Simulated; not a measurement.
The elements of this relaxed trial crystal are hidden behind letters.

```
lattice vectors (Å)
   3.3892    0.0000    0.0000
   0.0000    3.3892    0.0000
   0.0000    0.0000    9.6896
fractional positions
X 0.0000 0.0000 0.7464
X 0.0000 0.0000 0.2536
X 0.5000 0.5000 0.5000
Z 0.5000 0.5000 0.0000
Q 0.0000 0.0000 0.0000
Q 0.5000 0.5000 0.2563
Q 0.0000 0.0000 0.5000
Q 0.5000 0.5000 0.7437
```

Method: DFT PBE, scalar-relativistic, plane waves, PAW. Plane waves to 420 eV, a 12×12×4 mesh through Γ for the 8-atom cell and 0.10 eV Gaussian smearing; no spin polarisation.

```
Space group                                : P4/mmm (No. 123)
Conventional cell                          : a = 3.389 Å, c = 9.690 Å
Volume per atom                            : 13.91 Å³
Density                                    : 8.98 g/cm³
Energy over the elements                   : −0.78 eV/atom
Gap on the 12×12×4 mesh of the 8-atom cell : 0 eV (a metal)
```

Energies are uncorrected and count from the elements' standard states at the same level.

Task: X is a d-block element of period 5, Z is a d-block element of period 6 and Q is a p-block element of period 2. Which elements are they?

Result: X = Cd, Z = Hg, Q = O, so the formula is Cd3HgO4. Density times volume gives a mean mass of 8.98 × 13.91/1.6605 = 75.2 u per atom, and this set has 75.2 u. Among the elements that the hints allow, noble gases aside, only these give it. Around Cd on a site of symmetry 4mm lie 6 O at 2.39–2.46 Å; around Hg lie 6 O at 2.40–2.48 Å; around O on a site of symmetry 4/mmm lie 4 Hg at 2.40 Å and 2 Cd at 2.46 Å; 3 more sites not described.

Spin–orbit coupling, which can matter for Hg, is left out. Symmetry constrained the relaxation, so the result can be a saddle point.

Wall time of the runs with 8 atoms in the input, where recorded: PBE single point, 1.8 s; PBE cell relaxation, 16 s. They ran on 4 threads of Intel Xeon Platinum 8259CL (Skylake/Cascade Lake). Launch command: `dft run input.yaml --threads 4 --pin off --max-ram 8192MiB --backend cpu --events-out ev --progress --plain --runs-dir out`. Each time covers all that its run computed. The hosts were shared, and the program was a development build.
